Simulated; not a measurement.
Space group I4_1/a:1 (No. 88). a = 8.991 Å, b = 8.991 Å, c = 5.707 Å, α = 90.00°, β = 90.00°, γ = 90.00°
```
atom  site  symmetry       x       y       z
  Si   16f         1  0.2927  0.1066  0.4767
  Sn    4a      -4.. 0.0000  0.0000  0.0000
```

Equation of state of this Si4Sn structure (not necessarily the ground state), with shape and atoms relaxed at each volume where symmetry leaves them free. Method: DFT PBE, scalar-relativistic, plane waves, PAW.

Plane waves to 420 eV, a k mesh through Γ of 6×6×6 on the computed 10-atom cell and Gaussian smearing (0.02 eV); no spin polarisation.

```json
{"V (Å³/atom)": "20.299", "E − E(largest V) (meV/atom)": "52.13", "P (GPa)": "12.53", "gap on mesh (eV)": "0.54"}
{"V (Å³/atom)": "20.991", "E − E(largest V) (meV/atom)": "6.72", "P (GPa)": "8.61", "gap on mesh (eV)": "0.59"}
{"V (Å³/atom)": "21.683", "E − E(largest V) (meV/atom)": "-23.03", "P (GPa)": "5.26", "gap on mesh (eV)": "0.63"}
{"V (Å³/atom)": "22.375", "E − E(largest V) (meV/atom)": "-39.45", "P (GPa)": "2.42", "gap on mesh (eV)": "0.67"}
{"V (Å³/atom)": "23.067", "E − E(largest V) (meV/atom)": "-44.55", "P (GPa)": "0.01", "gap on mesh (eV)": "0.71"}
{"V (Å³/atom)": "23.759", "E − E(largest V) (meV/atom)": "-40.03", "P (GPa)": "-2.04", "gap on mesh (eV)": "0.75"}
{"V (Å³/atom)": "24.451", "E − E(largest V) (meV/atom)": "-27.38", "P (GPa)": "-3.77", "gap on mesh (eV)": "0.78"}
{"V (Å³/atom)": "25.373", "E − E(largest V) (meV/atom)": "0.00", "P (GPa)": "-5.66", "gap on mesh (eV)": "0.72"}
```

Q: Fit a third-order Birch–Murnaghan equation, E = E0 + (9V0B0/16)·[(x − 1)³B0' + (x − 1)²(6 − 4x)] with x = (V0/V)^(2/3), to E(V).

A: V0 = 23.07 Å³/atom, B0 = 74 GPa, B0' = 4.4.

The cell was found from a proposed guess, not taken from experiment.

Of two of the runs behind this (PBE cell relaxation; inputs of 10 atoms), the shorter took 1.9 min of wall time and the longer 3.2 min, on one thread of Intel Xeon at 2.5 GHz (Skylake/Cascade Lake). Launch command: `dft run input.yaml --threads 1 --pin off --max-ram 2560MiB --backend cpu --events-out ev --progress --plain --runs-dir out`. The hosts were shared, and the program was a development build.
